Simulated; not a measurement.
Theory: DFT PBE, scalar-relativistic, plane waves, PAW. All cells share a 420 eV cutoff and Γ-centred k meshes spaced about 0.3 Å⁻¹ or finer (0.25 for metals, 2π included). Collinear spin where magnetic atoms keep a moment.

Temperature and zero-point effects are left out.

Two relaxed structures of Mn3B2P:

1. (ferromagnetic moments up to 2.2 μB)

```xyz
6
Lattice="3.1266 0.0000 0.0000 0.0000 3.1266 0.0000 0.0000 0.0000 5.8634" Properties=species:S:1:pos:R:3 pbc="T T T"
Mn    0.0000    1.5633    2.1357
Mn    1.5633    0.0000    3.7277
Mn    1.5633    1.5633    0.0000
B     0.0000    1.5633    4.2445
B     1.5633    0.0000    1.6189
P     0.0000    0.0000    0.0000
```

2. (no moments)

```xyz
6
Lattice="2.6400 0.0000 0.0000 0.0000 2.6400 0.0000 0.0000 0.0000 7.6769" Properties=species:S:1:pos:R:3 pbc="T T T"
Mn    0.0000    0.0000    0.0000
Mn    0.0000    0.0000    5.2669
Mn    0.0000    0.0000    2.4100
B     1.3200    1.3200    6.5873
B     1.3200    1.3200    1.0897
P     1.3200    1.3200    3.8385
```

Question: Which form is favoured at zero pressure, and by what margin per atom?

Answer: Cell 1 is lower, by 56 meV/atom. Cell 1 has space group P-4m2 (No. 115), 9.6 Å³/atom and no gap on its mesh; cell 2 has space group P4/mmm (No. 123), 8.9 Å³/atom and no gap. Counting B or P atoms around Mn (for each partner element, those within 1.25 times its shortest distance or 1.15 times the sum of covalent radii, where it is the nearest in units of that sum or under 1.3; a slash parts the counts of unlike sites), cell 1 has Mn 7/8 and cell 2 has Mn 8. Their magnetic states differ too, which can make part of the margin. The lower one is the more open, so pressure narrows the difference. In cell 1, Mn on a site of symmetry 2mm is surrounded by 1 B at 2.11 Å, 4 B at 2.27 Å, 2 P at 2.65 Å and 6 Mn at 2.65–2.72 Å; B is surrounded by 1 Mn at 2.11 Å, 2 P at 2.25 Å and 6 Mn at 2.25–2.27 Å; P has 4 Mn at 2.21 Å, 4 B at 2.25 Å and 4 Mn at 2.65 Å; 1 more site not described. In cell 2, Mn on a site of symmetry 4/mmm is surrounded by 8 B at 2.16 Å, 2 Mn at 2.41 Å and 4 Mn at 2.64 Å; around B lie 8 Mn at 2.16–2.29 Å, 1 B at 2.18 Å, 4 B at 2.64 Å and 1 P at 2.75 Å; P has 8 Mn at 2.35 Å, 4 P at 2.64 Å and 2 B at 2.75 Å; 1 more site not described. Both come from trial cells of a structure search, whose lowest cell (P-3m1, 10.1 Å³/atom) lies 36 meV/atom below the lower of the two.

The magnetic state reached may not be the lowest. Trial moments fell under 0.15 μB along the way in P4/mmm; another start might hold them. Cells relaxed within their symmetry can be saddle points. Some types were kept out of the candidates beforehand, so the set may lack a known form.

Time and hardware: 4 of the runs behind this (PBE cell relaxation; inputs of 6 to 12 atoms) needed 86 s to 8.2 min of wall time each, on one thread of Arm Neoverse V1. Launch command: `dft run input.yaml --threads 1 --pin off --max-ram 2560MiB --backend cpu --events-out ev --progress --plain --runs-dir out`. The hosts were shared with other jobs. The program was a development build.
